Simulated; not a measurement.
The cell below belongs to a search over invented structures; it isn't taken from experiment.

Input and command of a plane-wave DFT calculation:

```yaml
crystal:
  lattice:
    - [6.2710984986, 0.0, 0.0]
    - [-3.1355492493, 5.4309306094, 0.0]
    - [0.0, 0.0, 6.46311871]
  atoms:
    - { symbol: La, position: [0.3333333333, 0.6666666667, 0.0] }
    - { symbol: La, position: [0.6666666667, 0.3333333333, 0.0] }
    - { symbol: La, position: [0.6666666667, 0.3333333333, 0.5] }
    - { symbol: "Y", position: [0.3333333333, 0.6666666667, 0.5] }
    - { symbol: O, position: [0.4961914837, 0.5038085163, 0.7428431841] }
    - { symbol: O, position: [0.4961914837, 0.5038085163, 0.2571568159] }
    - { symbol: O, position: [0.4961914837, 0.9923829674, 0.7428431841] }
    - { symbol: O, position: [0.4961914837, 0.9923829674, 0.2571568159] }
    - { symbol: O, position: [0.0076170326, 0.5038085163, 0.7428431841] }
    - { symbol: O, position: [0.0076170326, 0.5038085163, 0.2571568159] }
basis:
  ecutwfc: 420
kpoints:
  mp_grid: { grid: [6, 6, 4] }
hamiltonian:
  xc: pbe
scf:
  occupations: { method: gaussian, width: 0.02 }
output:
  forces: true
  stress: true
  eigenvalues: true
  write_density: true
  write_potential: true
  elf: true
  volumetric_format: npy
relax:
  adjacent_minimum: "off"
  f_tol: 0.01
  max_steps: 80
  cell: { stress_tol: 0.05 }
```

```bash
dft run input.yaml --threads 1 --pin off --max-ram 2560MiB --backend cpu --events-out ev --progress --plain --runs-dir out
```

Processor: Intel(R) Xeon(R) Platinum 8488C (Sapphire Rapids), 1 thread, on a host shared with other jobs.

Problem. Estimate time, memory and problem size.

Solution. About 67 s, peak memory 0.61 GiB. It solves 50 bands at 21 k points (after reduction by symmetry) with about 4305 plane waves (on the last cell), in 26 SCF iterations over 4 ionic steps.
